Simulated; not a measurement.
## From three elastic constants to directional properties of MgO

These are results of DFT HSE06, scalar-relativistic, plane waves, PAW, not measurements. Settings: 420 eV plane-wave cutoff, Γ-centred 8×8×8 mesh, fixed occupations. No spin polarisation.

The cell is fixed (symmetry leaves no force on the atoms) and stands under 0.0 GPa:
```
Mg O
1.0
     0.00000    2.10070    2.10070
     2.10070    0.00000    2.10070
     2.10070    2.10070    0.00000
Mg O
1 1
Direct
  0.00000 0.00000 0.00000
  0.50000 0.50000 0.50000
```

The cell is the ideal cubic rocksalt prototype.

With ions relaxed, on the cubic axes: C11 = 306.6, C12 = 97.5, C44 = 155.8 GPa. The density is 3.610 g/cm³.

Q: Is the crystal stable against strain, and how anisotropic is it?

A: Born's conditions hold: C11 + 2C12 = 501.5, C11 − C12 = 209.1 and C44 = 155.8 GPa are all positive. B = (C11 + 2C12)/3 = 167.2 GPa. The two shear moduli are C44 and C′ = (C11 − C12)/2 = 104.6 GPa, so Zener's ratio is A = C44/C′ = 1.49: the tetragonal shear C′ is the soft one, as in many fcc and bcc metals and zincblende crystals. The Cauchy pressure C12 − C44 is -58.3 GPa; it would vanish for pair forces between atoms on inversion centres at zero pressure, and a negative value is usual with directional bonding, though many-body forces give one in some ionic oxides too.

Q: Give the sound speeds along the three symmetry directions.

A: The Christoffel equation gives ρv² for each branch:
```
direction branch                    ρv²    GPa v (m/s)
    [100]              L                    C11  306.6     9216
    [100]         T (×2) C44  155.8     6569
    [110]              L   (C11 + C12 + 2C44)/2  357.8     9956
    [110]   T, u ∥ [001]                    C44  155.8     6569
    [110]  T, u ∥ [1-10]          (C11 − C12)/2  104.6     5382
    [111]              L  (C11 + 2C12 + 4C44)/3  374.9    10191
    [111]         T (×2) (C11 − C12 + C44)/3  121.6     5805
```

Q: How does Young's modulus depend on direction?

A: Inverting gives S11 = 3.852, S12 = -0.929, S44 = 6.420 TPa⁻¹. Along a unit vector (l, m, n), 1/E = S11 − 2(S11 − S12 − S44/2)(l²m² + m²n² + n²l²), where the last bracket is 0, 1/4 and 1/3 for [100], [110] and [111]: E = 260, 326 and 357 GPa. With A > 1 the body diagonal is stiffest. For a film on (001), the biaxial modulus is C11 + C12 − 2C12²/C11 = 342 GPa and the normal strain is −2C12/C11 = -0.64 times the in-plane one.

Cost: 2 runs of about 4.4 core-minutes in all, on AMD EPYC 7R43 (Zen 3) (shared hosts).